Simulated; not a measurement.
## SnSe2 (rutile): the band gap by level of theory

All numbers come from an electronic-structure code. (Calculated; non-magnetic; the phase may be known or hypothetical.)

SnSe2 (rutile), relaxed with r2SCAN. Space group P4_2/mnm (No. 136), tetragonal; conventional cell a = 6.502 Å, c = 3.954 Å, 27.87 Å³ an atom. Sn is surrounded by 6 Se at 2.66–2.83 Å; Se is surrounded by 3 Sn at 2.66–2.83 Å.

```
Sn Se
1.0
     6.50244    0.00000    0.00000
     0.00000    6.50244    0.00000
     0.00000    0.00000    3.95420
Sn Se
2 4
Cartesian
  0.0000 0.0000 0.0000
  3.2512 3.2512 1.9771
  1.9982 1.9982 0.0000
  1.2530 5.2494 1.9771
  5.2494 1.2530 1.9771
  4.5043 4.5043 0.0000
```

Relaxed lattice by functional, symmetry kept:

| functional | k mesh | a (Å) | c (Å) | volume (Å³/atom) |
| --- | --- | --- | --- | --- |
| PBE | 4×4×6 | 6.578 | 4.013 | 28.93 |
| r2SCAN | 4×4×6 | 6.502 | 3.954 | 27.87 |
| PBEsol | 4×4×6 | 6.424 | 3.985 | 27.41 |
| LDA | 4×4×6 | 6.353 | 3.966 | 26.67 |

Band edges at fixed r2SCAN geometry:

| level | k mesh | gap (eV) | kind | edges | least direct gap (eV) |
| --- | --- | --- | --- | --- | --- |
| LDA | 4×4×6 | none (overlap 0.17) | – | – | – |
| PBE | 4×4×6 | none (overlap 0.14) | – | – | – |
| PBE+SOC | 4×4×6 | none (overlap 0.10) | – | – | – |
| r2SCAN | 4×4×6 | none (overlap 0.04) | – | – | – |
| HSE06 | 2×2×4 | 0.18 | indirect | Γ–Z (0.33) → M–Γ (0.60) | 0.44 |
| PBE0 | 2×2×4 | 0.28 | indirect | Γ–Z (0.33) → M–Γ (0.60) | 0.46 |

LDA, PBE, PBE+SOC, r2SCAN, HSE06: smearing of 0.02 eV; the others have fixed occupations.
Wave cutoffs: 420 eV, 500 eV (r2SCAN).
Points off the special ones are mesh points or PBE's searched band edges, reused at the other levels.

HSE06 gives an indirect gap of 0.18 eV, from Γ–Z (0.33 of the way from Γ) to M–Γ (0.60 of the way from M); the least direct gap is 0.44 eV at M–Γ (0.60 of the way from M). With PBE+SOC the bands overlap by 0.10 eV (counted from 1, band 92 peaks at Γ–Z (0.33 of the way from Γ) and band 93 bottoms out at M–Γ (0.60 of the way from M)): no gap.

The levels disagree on the kind of gap: indirect with HSE06, PBE0; no gap with LDA, PBE, PBE+SOC, r2SCAN.

Only the levels marked +SOC include spin-orbit coupling.

Overlapping bands make a metal at that level, for which these meshes are coarse; small forces, stresses and energy differences are uncertain. A small overlap in a semilocal functional can be an artefact that a hybrid or GW lifts.

The meshes of the hybrids are coarse, so their gaps aren't converged to the digits shown.

Wall-clock times with 6 atoms in the input, where recorded: LDA single point, 7.3 s; r2SCAN single point, 15 s; PBE band structure, 15 s; PBEsol relaxation, 33 s; LDA relaxation, 37 s; PBE relaxation, 39 s; r2SCAN relaxation, 62 s. They ran on 2 threads (processor not recorded). Launch command: `dft run input.yaml --threads 2 --pin off --max-ram 29491MiB --backend cpu --events-out ev --progress --plain --runs-dir out`. Each time covers all that its run computed. The program was a development build.
